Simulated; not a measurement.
Method: DFT PBE, scalar-relativistic, plane waves, PAW. Settings: cutoff 420 eV, Γ-centred meshes spaced at most about 0.3 Å⁻¹ (2π included), Gaussian smearing. No spin polarisation.

Formation energies are uncorrected and refer to the elements' standard structures at the same level (N₂ as a molecule).

All energies are static (0 K, no zero-point motion). Only the structures computed here compete, so a lower one can exist. Kohn–Sham gaps at this level usually fall short of measured ones.

A search for LuAl₃N₄ gave 6 distinct relaxed structures. Coordination counts N atoms around Al and Lu (those within 1.25 times the shortest such distance or 1.15 times the sum of covalent radii; a plus sign parts nearer from farther groups). Cells relaxed within their symmetry can be saddle points.

Problem. What is the best candidate for LuAl₃N₄?

Solution. The one with Lu and Al ordered on wurtzite sites, space group Pmn2_1 (No. 31), reached from: a cell proposed by chemical analogy. It has a = 6.583 Å, b = 5.674 Å, c = 5.144 Å, 12.0 Å³/atom, a gap of 3.21 eV on the mesh. Lu is surrounded by 4 N at 2.17–2.28 Å, 1 N at 2.86 Å and 12 Al at 3.15–3.31 Å; around Al on a site of symmetry m lie 4 N at 1.88–1.97 Å, 6 Al at 3.15–3.18 Å, 4 Lu at 3.18–3.31 Å and 1 N at 3.24 Å; around Al on a site of symmetry 1 lie 4 N at 1.89–1.99 Å, 8 Al at 3.15–3.41 Å, 4 Lu at 3.15–3.29 Å and 1 N at 3.25 Å; N on a site of symmetry m has 3 Al at 1.91–1.92 Å and 1 Lu at 2.19 Å; 2 more sites not described. Its energy over the elements is −1.352 eV/atom. It lies below the elements, which doesn't yet make it stable against other compounds or structures. An observed structure of this formula, if there is one, may be missing.

```xyz
16
Lattice="6.5830 0.0000 0.0000 0.0000 5.6739 0.0000 0.0000 0.0000 5.1436" Properties=species:S:1:pos:R:3 pbc="T T T"
Lu    0.0000    4.7527    5.0429
Lu    3.2915    0.9212    2.4711
Al    0.0000    1.0557    2.5509
Al    3.2915    4.6182    5.1227
Al    1.6467    3.7430    2.5486
Al    4.9363    3.7430    2.5486
Al    4.9382    1.9309    5.1204
Al    1.6448    1.9309    5.1204
N     0.0000    1.1911    4.4540
N     3.2915    4.4828    1.8822
N     1.7998    3.6916    4.4423
N     4.7832    3.6916    4.4423
N     0.0000    4.7953    2.1830
N     5.0912    1.9823    1.8705
N     1.4917    1.9823    1.8705
N     3.2915    0.8786    4.7548
```

Problem. How much higher is the Pmm2 structure with 12.0 Å³/atom and coordination Lu 4, Al 4 (reached from: In4As3P type (Pmm2))?

Solution. 75 meV/atom. Its gap on the mesh is 2.22 eV.

Problem. How much higher is the P3m1 structure with 11.7 Å³/atom and coordination Lu 3+3, Al 4 (reached from: a cell proposed by chemical analogy)?

Solution. 51 meV/atom. Its gap on the mesh is 2.87 eV.
